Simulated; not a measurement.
Computed with DFT PBE, scalar-relativistic, plane waves, PAW. Settings: cutoff 420 eV, Γ-centred meshes spaced at most about 0.3 Å⁻¹, and about 0.25 Å⁻¹ or finer for metals (2π included), Gaussian smearing. No spin polarisation.

All energies are static (0 K, no zero-point motion).

Two forms of Lu₃Pt₂ were relaxed alike.

A. Space group P6/mmm (No. 191), hexagonal, a = 7.413 Å, c = 3.657 Å. Lu is surrounded by 4 Pt at 2.81 Å and 6 Lu at 3.66–3.71 Å; Pt has 6 Lu at 2.81 Å.

B. Space group P-6m2 (No. 187), hexagonal, a = 4.467 Å, c = 7.198 Å. Around Lu on a site of symmetry 3m lie 3 Pt at 3.01 Å, 1 Lu at 3.09 Å, 3 Lu at 3.30 Å, 3 Pt at 3.30 Å and 1 Lu at 4.11 Å; around Lu on a site of symmetry -6m2 lie 3 Pt at 2.58 Å, 6 Lu at 3.30 Å and 2 Pt at 3.60 Å; Pt on its first site is surrounded by 6 Lu at 3.01 Å and 2 Lu at 3.60 Å; Pt on its second site is surrounded by 3 Lu at 2.58 Å and 6 Lu at 3.30 Å.

Problem. Which would you expect to be lower, and how large is the difference?

Solution. B is lower, by 23 meV/atom. A has space group P6/mmm (No. 191), 34.8 Å³/atom and no gap on its mesh; B has space group P-6m2 (No. 187), 24.9 Å³/atom and no gap. Counting all near atoms (those within 1.25 times the shortest distance at each site; a plus sign parts nearer from farther groups; a slash parts the counts of unlike sites), A has Lu 4, Pt 6 and B has Lu 3/10, Pt 3/6+2. The denser one is the lower, and pressure would at first widen the difference. Both come from invented guesses. The lowest form computed isn't among them: it has space group P-3m1 (No. 164), 23.4 Å³/atom and lies 0.44 eV/atom below the best shown.

The k mesh leaves some 4 meV/atom of noise in the energy of each metallic cell. Spin–orbit coupling, which can matter for Pt, is left out. Cells relaxed within their symmetry can be saddle points. Some structure types and database cells were kept out of the candidates from the start, so a known form may be missing.
